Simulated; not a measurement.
The elements of this relaxed trial crystal are hidden behind letters.

```
lattice vectors (Å)
   5.7360    0.0000    0.0000
  -2.8680    4.9676    0.0000
   0.0000    0.0000    5.4639
fractional positions
X 0.5000 0.5000 0.2498
X 0.5000 0.0000 0.2498
X 0.0000 0.5000 0.2498
X 0.5000 0.5000 0.7502
X 0.0000 0.5000 0.7502
X 0.5000 0.0000 0.7502
X 0.0000 0.0000 0.5000
Z 0.0000 0.0000 0.0000
```

Computed with an electronic-structure code, DFT PBE, scalar-relativistic, plane waves, PAW. Plane waves to 420 eV, a 6×6×6 mesh through Γ for the 8-atom cell and 0.10 eV Gaussian smearing; no spin polarisation.

- Space group: P6/mmm (No. 191)
- Conventional cell: a = 5.736 Å, c = 5.464 Å
- Volume per atom: 19.46 Å³
- Density: 6.00 g/cm³
- Energy over the elements: +0.07 eV/atom
- Gap on the 6×6×6 mesh of the 8-atom cell: 0 eV (a metal)

Energies are uncorrected and count from the elements' standard states at the same level.

Question: X is a p-block element of period 4 and Z is a p-block element of period 4. Which elements are they?

Answer: X = Ga, Z = As, so the formula is Ga7As. Density times volume gives a mean mass of 6.00 × 19.46/1.6605 = 70.3 u per atom, and this set has 70.4 u. Among the elements that the hints allow, noble gases aside, only these give it. Ga on a site of symmetry 2mm has 6 Ga at 2.73–2.87 Å, 2 As at 3.18 Å and 2 Ga at 3.18 Å; around Ga on a site of symmetry 6/mmm lie 2 As at 2.73 Å and 12 Ga at 3.18 Å; As is surrounded by 2 Ga at 2.73 Å and 12 Ga at 3.18 Å.

Symmetry constrained the relaxation, so the result can be a saddle point. Another cell of the same search, in Pm, lies 48 meV/atom lower, so this cell isn't the stable form at this level.

Run times: 3 of the runs behind this (PBE cell relaxation; inputs of 8 atoms) took 52 s to 3.6 min of wall time each, on 1 to 4 threads of Arm Neoverse V2. Launch command of the longest: `dft run input.yaml --threads 1 --pin off --max-ram 2560MiB --backend cpu --events-out ev --progress --plain --runs-dir out`. The hosts were shared with other jobs. The program was a development build.
